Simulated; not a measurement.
Method: DFT PBE, scalar-relativistic, plane waves, PAW. All cells share a 420 eV cutoff and Γ-centred k meshes spaced at most about 0.3 Å⁻¹ (2π included). No spin polarisation.

All energies are static (0 K, no zero-point motion).

**Question.** Order these relaxed structures of Y₂CdO₄ by energy, lowest first, with the energy over the lowest of them.
A. Space group R-3m (No. 166), trigonal, a = 3.556 Å, c = 27.329 Å. Around Y lie 3 O at 2.16 Å, 1 O at 2.42 Å, 3 O at 2.59 Å and 1 Cd at 3.01 Å; Cd has 6 O at 2.51 Å and 2 Y at 3.01 Å; around O on its first site lie 3 Cd at 2.51 Å and 3 Y at 2.59 Å; O on its second site is surrounded by 3 Y at 2.16 Å, 1 Y at 2.42 Å and 3 O at 2.70 Å.
B. Space group P2/m (No. 10), monoclinic, a = 5.545 Å, b = 3.504 Å, c = 5.903 Å, β = 103.9°. Y on its first site has 6 O at 2.32–2.34 Å, 6 Y at 3.43–3.50 Å and 2 Cd at 3.53 Å; Y on its second site has 6 O at 2.22–2.28 Å and 4 Cd at 3.28 Å; around Cd lie 2 O at 2.21 Å, 4 O at 2.67 Å, 4 Y at 3.28 Å, 2 Cd at 3.50 Å and 2 Y at 3.53 Å; O on its first site is surrounded by 1 Cd at 2.21 Å and 3 Y at 2.28–2.34 Å; 1 more site not described.
C. Space group P3m1 (No. 156), trigonal, a = 3.675 Å, c = 9.593 Å. Y on its first site has 6 O at 2.34–2.38 Å; Y on its second site has 3 O at 2.12 Å and 2 O at 2.29–2.30 Å; around Cd lie 4 O at 2.23–2.24 Å; O on its first site is surrounded by 3 Cd at 2.24 Å and 1 Y at 2.30 Å; 3 more sites not described.

**Answer.** C (0 meV/atom), A (56 meV/atom), B (72 meV/atom). Counting O atoms around Cd and Y (those within 1.25 times the shortest such distance or 1.15 times the sum of covalent radii; a plus sign parts nearer from farther groups; the shortest distance is added where it is long for a bond; a slash parts the counts of unlike sites): C has Y 5/6, Cd 4; A has Y 3+4, Cd 6 from 2.5 Å; B has Y 6, Cd 2+4. All come from invented guesses.

Cells relaxed within their symmetry can be saddle points. Some types were kept out of the candidates beforehand, so the set may lack a known form.
